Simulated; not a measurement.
A trial form of NaHf3NbBi3

Method: DFT PBE, scalar-relativistic, plane waves, PAW. Cutoff 420 eV, Gaussian smearing, Γ-centred meshes. Cell and atoms relax first on a coarse mesh, the cell is then made exact in the group found at 0.06 to 0.08 Å, and last on a converged mesh; the steps can't lower the symmetry of their start. No spin polarisation.

Recipe of this trial structure of NaHf3NbBi3: random cell by space group and Wyckoff sites (R-3m, No. 166). The dimensions are guesses.

```
Na Hf Nb Bi
1.0
     3.61040    2.08446    5.03403
    -3.61040    2.08446    5.03403
     0.00000   -4.16893    5.03403
Na Hf Nb Bi
1 3 1 3
Direct
  0.00000 0.00000 0.00000
  0.50000 0.50000 0.00000
  0.00000 0.50000 0.50000
  0.50000 0.00000 0.50000
  0.50000 0.50000 0.50000
  0.00000 0.00000 0.50000
  0.50000 0.00000 0.00000
  0.00000 0.50000 0.00000
```

Formation energies are uncorrected and refer to the elements' standard structures at the same level.

Problem. Where does the relaxation end?

Solution. The symmetry stays R-3m (No. 166). The volume per atom shrinks by 16.1 %, from 28.4 to 23.9 Å³. The shortest distance goes from 3.27 Å (Hf–Bi, Hf–Nb and Na–Bi) to 3.10 Å (Hf–Bi, Hf–Nb and Na–Bi). Conventional cell: a = 6.765 Å, c = 14.442 Å. Na is surrounded by 6 Bi at 3.10 Å and 6 Hf at 3.38 Å; Hf is surrounded by 2 Nb at 3.10 Å, 4 Bi at 3.10 Å, 2 Na at 3.38 Å and 4 Hf at 3.38 Å; around Nb lie 6 Hf at 3.10 Å and 6 Bi at 3.38 Å; around Bi lie 2 Na at 3.10 Å, 4 Hf at 3.10 Å, 2 Nb at 3.38 Å and 4 Bi at 3.38 Å.

Space group R-3m:H (No. 166). a = 6.765 Å, b = 6.765 Å, c = 14.442 Å, α = 90.00°, β = 90.00°, γ = 120.00°
| atom | site | symmetry | x | y | z |
| --- | --- | --- | --- | --- | --- |
| Na | 3a | -3m | 0.0000 | 0.0000 | 0.0000 |
| Hf | 9e | .2/m | 0.1667 | 0.3333 | 0.3333 |
| Nb | 3b | -3m | 0.3333 | 0.6667 | 0.1667 |
| Bi | 9d | .2/m | 0.1667 | 0.3333 | 0.8333 |

Problem. How does it come out in energy, and is it a metal?

Solution. The formation energy is +0.17 eV/atom and the gap on the 6×6×6 mesh of the 8-atom cell is 0 eV (a metal).

The separate elements lie lower, so it is unstable against them.

The last run used Gaussian smearing of 0.10 eV. These runs have no spin–orbit coupling, which can matter for Bi and Hf. A structure relaxed within its symmetry needn't be a true minimum.

Wall-clock times with 8 atoms in the input, where recorded: PBE single point, 33 s; PBE cell relaxation (2 runs), 47 s to 3.2 min each. They ran on one thread of Arm Neoverse V1. Launch command: `dft run input.yaml --threads 1 --pin off --max-ram 2560MiB --backend cpu --events-out ev --progress --plain --runs-dir out`. This isn't a like-for-like benchmark. The hosts were shared, and the program was a development build.
